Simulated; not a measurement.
The calculation used DFT PBE, scalar-relativistic, plane waves, PAW. Settings: cutoff 420 eV, Γ-centred meshes spaced at most about 0.3 Å⁻¹, and about 0.25 Å⁻¹ or finer for metals (2π included), Gaussian smearing. No spin polarisation.

Each guess is relaxed in cell and atoms at zero pressure, on a coarse mesh first where it starts far from rest and then on a converged one. The steps can't lower the symmetry of the start, but it can rise. Energies are static (0 K, no zero-point motion).

Two unrelaxed guesses for CsLi3O2:

A.

```cif
data_structure
_symmetry_space_group_name_H-M 'P-6m2'
_symmetry_Int_Tables_number 187
_cell_length_a 5.6652
_cell_length_b 5.6652
_cell_length_c 4.3271
_cell_angle_alpha 90.000
_cell_angle_beta 90.000
_cell_angle_gamma 120.000
_cell_volume 120.27
loop_
_atom_site_label
_atom_site_type_symbol
_atom_site_symmetry_multiplicity
_atom_site_Wyckoff_symbol
_atom_site_fract_x
_atom_site_fract_y
_atom_site_fract_z
_atom_site_occupancy
Cs1 Cs 1 b 0.00000 0.00000 0.50000 1
Li1 Li 3 k 0.50265 0.49735 0.50000 1
O1 O 1 f 0.66667 0.33333 0.50000 1
O2 O 1 a 0.00000 0.00000 0.00000 1
```

B.

```cif
data_structure
_symmetry_space_group_name_H-M 'P6/mmm'
_symmetry_Int_Tables_number 191
_cell_length_a 4.3368
_cell_length_b 4.3368
_cell_length_c 6.5424
_cell_angle_alpha 90.000
_cell_angle_beta 90.000
_cell_angle_gamma 120.000
_cell_volume 106.56
loop_
_atom_site_label
_atom_site_type_symbol
_atom_site_symmetry_multiplicity
_atom_site_Wyckoff_symbol
_atom_site_fract_x
_atom_site_fract_y
_atom_site_fract_z
_atom_site_occupancy
Cs1 Cs 1 b 0.00000 0.00000 0.50000 1
Li1 Li 1 a 0.00000 0.00000 0.00000 1
Li2 Li 2 c 0.33333 0.66667 0.00000 1
O1 O 2 d 0.33333 0.66667 0.50000 1
```

Problem. Where do they end, and which end is lower?

Solution. A ends lower, by 0.58 eV/atom. A: P-6m2 at 20.0 Å³/atom → P-6m2 at 36.6 Å³/atom; B: P6/mmm at 17.8 Å³/atom → P6/mmm at 18.3 Å³/atom. Counting O atoms around Cs and Li (those within 1.25 times the shortest such distance or 1.15 times the sum of covalent radii, 1.27 where that leaves under three; the shortest distance is added where it exceeds 1.18 times the sum of covalent radii; a slash parts the counts of unlike sites), the end of A has Cs 2, Li 1 and the end of B has Cs 6, Li 2/12 from 3.8 Å. End of A. Conventional cell: a = 7.346 Å, c = 4.703 Å. Cs is surrounded by 2 O at 2.35 Å, 6 Li at 3.70 Å, 3 O at 4.24 Å and 2 Cs at 4.70 Å; around Li lie 1 O at 1.69 Å, 2 Li at 2.92 Å and 2 Cs at 3.70 Å; around O on its first site lie 3 Li at 1.69 Å; 1 more site not described. End of B. Conventional cell: a = 5.427 Å, c = 4.314 Å. Cs is surrounded by 2 Li at 2.16 Å, 6 O at 3.13 Å, 12 Li at 3.80 Å and 2 Cs at 4.31 Å; around Li on a site of symmetry 6/mmm lie 2 Cs at 2.16 Å; O is surrounded by 2 Li at 2.16 Å, 3 O at 3.13 Å and 3 Cs at 3.13 Å; 1 more site not described.

Ends held by symmetry can be saddle points. A magnetic state wasn't ruled out in cells without spin, among them P-6m2, P6/mmm.
